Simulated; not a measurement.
All numbers below come from DFT PBE, scalar-relativistic, plane waves, PAW. Cutoff 420 eV, Γ-centred meshes of about 0.25 Å⁻¹ or finer for metals and 0.3 Å⁻¹ for insulators (2π included), Gaussian smearing. No spin polarisation.

These are static total energies at zero pressure.

Two relaxed structures of TeSe3:

A.

Space group P6/mmm (No. 191). a = 6.235 Å, b = 6.235 Å, c = 2.879 Å, α = 90.00°, β = 90.00°, γ = 120.00°
```tsv
atom	site	symmetry	x	y	z
Te	1a	6/mmm	0.0000	0.0000	0.0000
Se	3f	mmm	0.5000	0.0000	0.0000
```

B.

Space group P4/mmm (No. 123). a = 2.951 Å, b = 2.951 Å, c = 11.871 Å, α = 90.00°, β = 90.00°, γ = 90.00°
```
atom  site  symmetry       x       y       z
  Te    1a     4/mmm  0.0000  0.0000  0.0000
  Se    2g       4mm  0.0000  0.0000  0.2747
  Se    1b     4/mmm  0.0000  0.0000  0.5000
```

Question: Which is lower in energy, and by how much?

Answer: B is lower, by 192 meV/atom. A has space group P6/mmm (No. 191), 24.2 Å³/atom and no gap on its mesh; B has space group P4/mmm (No. 123), 25.9 Å³/atom and no gap. Counting Se atoms around Te (those within 1.25 times the shortest such distance or 1.15 times the sum of covalent radii; the shortest distance is added where it is long for a bond), A has Te 6 from 3.1 Å and B has Te 2 from 3.3 Å. A holds Te–Te chains (shortest 2.88 Å); B holds Te–Te nets (shortest 2.95 Å). The lower one is the more open, so pressure narrows the difference. Even the lower one lies +0.20 eV/atom against the reference forms of the elements (uncorrected), so neither is stable at this level. In A, Te is surrounded by 2 Te at 2.88 Å and 6 Se at 3.12 Å; Se has 2 Se at 2.88 Å, 2 Te at 3.12 Å and 4 Se at 3.12 Å. In B, Te has 4 Te at 2.95 Å and 2 Se at 3.26 Å; around Se on a site of symmetry 4mm lie 1 Se at 2.67 Å, 4 Se at 2.95 Å and 1 Te at 3.26 Å; Se on a site of symmetry 4/mmm is surrounded by 2 Se at 2.67 Å and 4 Se at 2.95 Å. Both come from trial cells of a structure search, whose lowest cell (Cmmm, 25.1 Å³/atom) lies 66 meV/atom below the lower of the two.

These runs have no spin–orbit coupling, which can matter for Te. Cells relaxed within their symmetry can be saddle points. Some candidate types were left out of the draw beforehand, so a known form may be missing.

Run times: 3 of the runs behind this (PBE cell relaxation; inputs of 4 atoms) took 93 s to 3.7 min of wall time each, on one thread of Arm Neoverse V1. Launch command: `dft run input.yaml --threads 1 --pin off --max-ram 2560MiB --backend cpu --events-out ev --progress --plain --runs-dir out`. The hosts were shared with other jobs. The program was a development build.
